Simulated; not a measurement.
Ni, dhcp: geometry optimisation

Theory: DFT, PBEsol, plane waves (420 eV) with PAW, scalar-relativistic. The PAW files were generated under PBE, with cores re-solved for the functional.

k-point mesh 14×14×4, Fermi-Dirac smearing 0.05 eV, starting moments 0.80 ×2, -0.80 ×2 μB. Cell and atoms relax.

Starting structure:

```
Ni
1.0
     2.49176    0.00000    0.00000
    -1.24588    2.15792    0.00000
     0.00000    0.00000    8.13807
Ni
4
Cartesian
  0.0000 0.0000 0.0000
  0.0000 0.0000 4.0690
  0.0000 1.4386 2.0345
  1.2459 0.7193 6.1036
```

Question: What cell does the relaxation end in?

Answer: P6_3/mmc (spin ignored) with a = 2.447 Å, c = 8.018 Å (c/a = 3.277); 10.39 Å³ per atom against 10.94 at the start (-5.0 %).

Question: How much energy does the relaxation gain?

Answer: 18.4 meV per atom.

Path of the relaxation (the plane waves are chosen anew near the end, which can shift the energy a little):

```csv
step,E − E(final) (meV/atom),V (Å³/atom),P (GPa),max force (eV/Å)
0,18.37,10.940,-10.22,0.000
1,4.29,10.653,-5.26,0.000
2,-0.16,10.364,0.62,0.000
3,-0.21,10.392,-0.01,0.000
4,0.00,10.392,0.02,0.000
```

Question: Which magnetic state does it end in?

Answer: ferromagnetic, net 0.61 μB per atom; moments -0.65 ×2, -0.63 ×2 μB.

Cost: the PBEsol relaxation behind this (4 atoms in its input) took 55 s (wall time) on 2 threads (processor not recorded). The program was a development build.
